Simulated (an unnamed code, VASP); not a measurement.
Two plane-wave programs on TaSi2

File INCAR:

```
SYSTEM = TaSi2
PREC = Accurate
ENCUT = 600
EDIFF = 1E-6
ISMEAR = 0
SIGMA = 0.1
LREAL = .FALSE.
LASPH = .TRUE.
NELM = 100
ALGO = Normal
ISIF = 3
LWAVE = .FALSE.
LCHARG = .FALSE.
GGA = PE
IBRION = 2
NSW = 90
EDIFFG = -0.04
```

KPOINTS

```
Automatic mesh
0
G
  6 6 4
  0 0 0
```

File POSCAR:

```
TaSi2
1.0
    3.1162687500      0.0000000000      0.0000000000
   -1.5581343700      2.6987679000      0.0000000000
    0.0000000000      0.0000000000      6.6151951800
Ta Si
1 2
Direct
    0.0000000000      0.0000000000      0.5000000000
    0.3333333300      0.6666666700      0.0000000000
    0.6666666700      0.3333333300      0.0000000000
```

Input for the unnamed code:

```yaml
crystal:
  lattice:
    - [3.11626875, 0.0, 0.0]
    - [-1.55813437, 2.6987679, 0.0]
    - [0.0, 0.0, 6.61519518]
  atoms:
    - { symbol: Ta, position: [0.0, 0.0, 0.5] }
    - { symbol: Si, position: [0.33333333, 0.66666667, 0.0] }
    - { symbol: Si, position: [0.66666667, 0.33333333, 0.0] }
basis:
  ecutwfc: 420
kpoints:
  mp_grid: { grid: [6, 6, 4] }
hamiltonian:
  xc: pbe
scf:
  occupations: { method: gaussian, width: 0.1 }
  lower_state_search: "off"
output:
  forces: true
  stress: true
  eigenvalues: true
relax:
  adjacent_minimum: "off"
  f_tol: 0.04
  max_steps: 70
  cell: { stress_tol: 0.4 }
```

Alike in both runs: task relaxation of cell and atoms; functional PBE; k mesh 6 × 6 × 4; occupations gaussian, width 0.1 eV; no spin polarisation.

|  | VASP | unnamed code |
| --- | --- | --- |
| version | VASP 6.6.1 | unnamed code |
| potentials or method | VASP PAW PBE potentials, release 64 (Ta_pv, Si) | scalar-relativistic, plane waves, PAW |
| plane-wave cutoff (eV) | 600 | 420 |
| valence electrons in the cell | 19 | 21 |

```csv
,VASP,unnamed code,unnamed code less VASP
"gap on the k mesh at the Fermi level, each at its own relaxed structure (eV)",none,none,-
relaxed volume (Å³/atom),14.65,14.67,+0.021
relaxed cell length with the largest relative difference (Å),4.326,4.331,+0.0049
energy change over the relaxation (meV/atom),-3783,-3799,-15.8
```

A gap of «none» marks a metal or a gap that the smearing closes. The two sets of potentials don't hold the same shells in valence.

Caveats: the k mesh is coarse (spacing up to 0.39 Å⁻¹), so the values aren't converged; the volume moved by over 15 % (VASP). The runs have no spin-orbit coupling, so splittings on Ta are missing.

Run times:

|  | unnamed code | VASP |
| --- | --- | --- |
| wall time | 31 s | not given |
| run on | 1 thread | 1 core |
| processor | Arm Neoverse V2 | Intel Xeon Platinum 8488C (Sapphire Rapids) |
| launch command | `dft run input.yaml --threads 1 --pin off --max-ram 2560MiB --backend cpu --events-out ev --progress --plain --runs-dir out` | `mpirun -np 1 vasp_std > vasp.out` |

Each time is that of a single run on a host shared with other jobs, which can slow it. The unnamed code's time covers its whole relaxation, of 24 steps. The unnamed code was a development build.
